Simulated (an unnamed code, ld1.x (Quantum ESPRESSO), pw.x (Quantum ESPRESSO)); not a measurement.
# From atom to crystal: ultrasoft potential for Cr (Z = 24)

Cr, ultrasoft, made with ld1.x (Quantum ESPRESSO) 7.5 (PBEsol, scalar-relativistic). Core [Ar], reference 3d5 4s1 4p0. Waves: 4s (bound): rcut 2.30, rcutus 2.50 bohr; 4s channel at 0.55 Ry: rcut 2.30, rcutus 2.50 bohr; 4p (bound, empty): rcut 2.90, rcutus 3.90 bohr; 4p channel at 0.5 Ry: rcut 2.90, rcutus 3.90 bohr; 3d (bound): rcut 1.45, rcutus 1.80 bohr; 3d channel at 0.7 Ry: rcut 1.45, rcutus 1.80 bohr. Local part: all-electron potential smoothed inside 2.55 bohr (lloc = -1). Core correction: Bessel-smoothed model core inside 1.10 bohr. Augmentation charge: PSQ, inside the norm-conserving radii.

Atomic tests: cutoffs needed: 30 Ry and 50 Ry (the cutoffs (Ry, on a coarse ladder) from which the occupation-weighted sum of valence levels, in a spherical-Bessel basis at the reference potential, stays within 10 and 1 mRy of its value at 400 Ry); ghost test: no extra level below or beside the all-electron valence levels (s, p, d, f tested) (spherical-Bessel basis up to 400 Ry, 20 bohr box); configuration tests: 1 of 7 tests not solved or not reliable.

Crystal test: fcc Cr in pw.x 7.5, no spin, 16³ k-points, Fermi–Dirac smearing 0.01 Ry, cutoffs 60/480 Ry. The reference is all-electron LAPW (unnamed code) with the same functional, mesh and smearing; V0 and B0 come from Birch–Murnaghan fits to the pressures at five volumes. Errors are pseudo minus all-electron; Δ is the rms difference of the E(V) curves that follow from these fits, minima aligned, over ±6 % about the mean V0. Mesh and smearing are coarse, so the numbers serve the comparison and aren't converged zero-temperature values; the lattice is a test structure that the element need not adopt. Spin polarisation and strong correlation are left out, which matters for this element.

| V (Å³/atom) | P all-electron (GPa) | P pseudo (GPa) |
| --- | --- | --- |
| 10.944 | 13.84 | 20.57 |
| 11.232 | 6.14 | 13.00 |
| 11.520 | -0.63 | 6.28 |
| 11.808 | -6.59 | 0.30 |
| 12.096 | -11.83 | -5.01 |

All-electron: a0 = 3.582 Å (V0 = 11.49 Å³/atom), B0 = 256.5 GPa.

Pseudopotential: mean pressure error (GPa): +6.84; a0 (Å): 3.616; a0 error (%): +0.95; B0 error (%): -10.4; Δ (meV/atom): 17.4. The largest radius (3.90 bohr) exceeds half the bond length (2.40 bohr), so the spheres overlap, which is one possible source of error among others. This is a poor potential for the solid. Atomic configuration tests: 1 of 7 tests not solved or not reliable.

Question: At the middle volume, how do free energy and pressure move when the wave cutoff is lowered (ecutrho held at 480 Ry)?

Answer:

```
cutoff (Ry)  shift of F (meV/atom)  shift of P (GPa)
         27                 +236.2            -25.94
         36                  +30.3             +0.21
         48                   +7.1             -0.73
```

The run at the middle volume (145 k-points, 9 iterations) took about 13 s on one core of a shared host (Neoverse-V1, 32 threads, 247 GiB, load 28).
